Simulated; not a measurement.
The elements of this relaxed trial crystal are hidden behind letters.

```
lattice vectors (Å)
   4.4008    0.0000    0.0000
  -2.2004    3.8112    0.0000
   0.0000    0.0000   21.5572
fractional positions
X 0.0000 0.0000 0.0000
X 0.6667 0.3333 0.1668
X 0.3333 0.6667 0.3337
X 0.6667 0.3333 0.6665
X 0.3333 0.6667 0.8333
Z 0.0000 0.0000 0.4999
Q 0.6667 0.3333 0.0417
Q 0.3333 0.6667 0.2085
Q 0.0000 0.0000 0.3751
Q 0.6667 0.3333 0.5415
Q 0.3333 0.6667 0.7082
Q 0.0000 0.0000 0.8749
```

Computed with DFT PBE, scalar-relativistic, plane waves, PAW. The final run on the 12-atom cell used 420 eV, a Γ-centred 12×12×2 mesh, 0.02 eV smearing and no spin polarisation.

* Space group: P3m1 (No. 156)
* Conventional cell: a = 4.401 Å, c = 21.557 Å
* Volume per atom: 30.13 Å³
* Density: 4.29 g/cm³
* Formation energy: −0.171 eV/atom
* Gap on the 12×12×2 mesh of the 12-atom cell: 0.59 eV

Energies are uncorrected and count from the elements' standard states at the same level.

**Question.** X is a p-block element of period 3, Z is a p-block element of period 4 and Q is a p-block element of period 5. Which elements are they?

**Answer.** X = Al, Z = Ga, Q = Sb, so the formula is Al5GaSb6. Density times volume gives a mean mass of 4.29 × 30.13/1.6605 = 77.8 u per atom, and this set has 77.9 u. Al on its first site has 4 Sb at 2.70 Å; Ga has 4 Sb at 2.69 Å; around Sb on its first site lie 4 Al at 2.70 Å; 9 more sites not described. Other sets within the hints have nearly the same mass, so mass alone doesn't settle it; this one was computed.

These runs have no spin–orbit coupling, which can matter for Sb. Kohn–Sham gaps at this level usually fall short of measured ones. The missing spin–orbit coupling can work the other way here. A structure relaxed within its symmetry needn't be a true minimum.

Wall-clock times with 12 atoms in the input, where recorded: PBE single point, 13 s; PBE cell relaxation (2 runs), 1.8 to 6.3 min each. They ran on one thread of Intel Xeon Platinum 8488C (Sapphire Rapids). Launch command: `dft run input.yaml --threads 1 --pin off --max-ram 2560MiB --backend cpu --events-out ev --progress --plain --runs-dir out`. This isn't a like-for-like benchmark. The hosts were shared, and the program was a development build.
